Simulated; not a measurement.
# Relaxing chromium (fcc)

All numbers below come from DFT, LDA (PW92), plane waves (420 eV) with PAW, scalar-relativistic. (PAW data from PBE, frozen cores regenerated.)

k-point mesh 12×12×9, Fermi-Dirac smearing 0.05 eV, starting moments 1.50, -1.50 μB. Cell and atoms relax.

Starting structure:

```
CELL_PARAMETERS angstrom
2.56926 0.00000 0.00000
0.00000 2.56926 0.00000
0.00000 0.00000 3.63349
ATOMIC_POSITIONS crystal
Cr 0.00000 0.00000 0.00000
Cr 0.50000 0.50000 0.50000
```

Task: What cell does the relaxation end in?

Result: I4/mmm with a = 2.310 Å, c = 4.152 Å (c/a = 1.797); 11.07 Å³ per atom against 11.99 at the start (-7.7 %).

The cell has left the fcc structure type; it ends in I4/mmm.

Task: How much energy does the relaxation gain?

Result: 179.1 meV per atom.

Path of the relaxation (the plane waves are chosen anew near the end, which can shift the energy a little):

```json
{"step": "0", "E − E(final) (meV/atom)": "179.11", "V (Å³/atom)": "11.993", "P (GPa)": "-17.69", "max force (eV/Å)": "0.000"}
{"step": "1", "E − E(final) (meV/atom)": "128.43", "V (Å³/atom)": "11.220", "P (GPa)": "-2.10", "max force (eV/Å)": "0.000"}
{"step": "2", "E − E(final) (meV/atom)": "127.70", "V (Å³/atom)": "11.123", "P (GPa)": "0.26", "max force (eV/Å)": "0.000"}
{"step": "3", "E − E(final) (meV/atom)": "127.49", "V (Å³/atom)": "11.123", "P (GPa)": "0.24", "max force (eV/Å)": "0.000"}
{"step": "4", "E − E(final) (meV/atom)": "126.60", "V (Å³/atom)": "11.111", "P (GPa)": "0.51", "max force (eV/Å)": "0.000"}
{"step": "5", "E − E(final) (meV/atom)": "123.09", "V (Å³/atom)": "11.112", "P (GPa)": "0.39", "max force (eV/Å)": "0.000"}
{"step": "6", "E − E(final) (meV/atom)": "108.33", "V (Å³/atom)": "11.123", "P (GPa)": "0.00", "max force (eV/Å)": "0.000"}
{"step": "7", "E − E(final) (meV/atom)": "60.07", "V (Å³/atom)": "11.105", "P (GPa)": "-0.26", "max force (eV/Å)": "0.000"}
{"step": "8", "E − E(final) (meV/atom)": "17.80", "V (Å³/atom)": "11.020", "P (GPa)": "1.07", "max force (eV/Å)": "0.000"}
{"step": "9", "E − E(final) (meV/atom)": "10.69", "V (Å³/atom)": "10.986", "P (GPa)": "1.10", "max force (eV/Å)": "0.000"}
{"step": "10", "E − E(final) (meV/atom)": "6.45", "V (Å³/atom)": "11.035", "P (GPa)": "0.05", "max force (eV/Å)": "0.000"}
{"step": "11", "E − E(final) (meV/atom)": "6.41", "V (Å³/atom)": "11.036", "P (GPa)": "0.00", "max force (eV/Å)": "0.000"}
{"step": "12", "E − E(final) (meV/atom)": "0.57", "V (Å³/atom)": "11.036", "P (GPa)": "0.95", "max force (eV/Å)": "0.000"}
{"step": "13", "E − E(final) (meV/atom)": "0.12", "V (Å³/atom)": "11.078", "P (GPa)": "-0.12", "max force (eV/Å)": "0.000"}
{"step": "14", "E − E(final) (meV/atom)": "0.07", "V (Å³/atom)": "11.079", "P (GPa)": "-0.14", "max force (eV/Å)": "0.000"}
{"step": "15", "E − E(final) (meV/atom)": "0.06", "V (Å³/atom)": "11.074", "P (GPa)": "-0.02", "max force (eV/Å)": "0.000"}
{"step": "16", "E − E(final) (meV/atom)": "0.00", "V (Å³/atom)": "11.074", "P (GPa)": "0.00", "max force (eV/Å)": "0.000"}
```

Task: Which magnetic state does it end in?

Result: non-magnetic.

Cost: the run behind this (2 atoms in its input) took 60 s (wall time) on 2 threads of Arm Neoverse V2. The host was shared with other jobs. The program was a development build.
